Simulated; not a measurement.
The calculation used DFT PBE, scalar-relativistic, plane waves, PAW. All cells share a 420 eV cutoff and Γ-centred k meshes spaced at most about 0.3 Å⁻¹ (about 0.25 or finer for metals, 2π included). No spin polarisation.

All energies are static (0 K, no zero-point motion).

Two forms of Ba3Mg2 were relaxed alike.

A.

```
CELL_PARAMETERS angstrom
4.20526 0.00000 0.00000
-2.10263 3.64186 0.00000
0.00000 0.00000 31.16826
ATOMIC_POSITIONS crystal
Ba 0.33333 0.66667 0.81652
Ba 0.66667 0.33333 0.31653
Ba 0.66667 0.33333 0.18347
Ba 0.33333 0.66667 0.68348
Ba 0.00000 0.00000 0.00000
Ba 0.00000 0.00000 0.50000
Mg 0.66667 0.33333 0.90697
Mg 0.33333 0.66667 0.40697
Mg 0.66667 0.33333 0.59303
Mg 0.33333 0.66667 0.09303
```

B.

```
CELL_PARAMETERS angstrom
4.03471 2.32944 4.22731
-4.03471 2.32944 4.22731
0.00000 -4.65888 4.22731
ATOMIC_POSITIONS crystal
Ba 0.00000 0.00000 0.50000
Ba 0.50000 0.00000 0.00000
Ba 0.00000 0.50000 0.00000
Mg 0.61363 0.61363 0.61363
Mg 0.38637 0.38637 0.38637
```

Question: Which would you expect to be lower, and how large is the difference?

Answer: B is lower, by 57 meV/atom. A has space group P6_3/mmc (No. 194), 47.7 Å³/atom and no gap on its mesh; B has space group R-3m (No. 166), 47.7 Å³/atom and no gap. Counting all near atoms (those within 1.25 times the shortest distance at each site; a plus sign parts nearer from farther groups; a slash parts the counts of unlike sites), A has Ba 3+7/6+6, Mg 6+6 and B has Ba 2+8, Mg 1. Even the lower one lies +0.09 eV/atom against the reference forms of the elements (uncorrected), so neither is stable at this level. In A, around Ba on a site of symmetry 3m lie 3 Mg at 3.72 Å and 7 Ba at 4.15–4.21 Å; Ba on a site of symmetry -3m is surrounded by 6 Mg at 3.78 Å and 6 Ba at 4.21 Å; around Mg lie 6 Ba at 3.72–3.78 Å and 6 Mg at 4.21 Å. In B, Ba has 2 Mg at 3.63 Å, 4 Ba at 4.03 Å and 4 Mg at 4.28 Å; Mg has 1 Mg at 2.88 Å, 3 Ba at 3.63 Å and 6 Ba at 4.28 Å. Both come from invented guesses. The lowest form computed isn't among them: it has space group P-3m1 (No. 164), 49.2 Å³/atom and lies 60 meV/atom below the best shown.

Cells relaxed within their symmetry can be saddle points. Some types were kept out of the candidates beforehand, so the set may lack a known form.
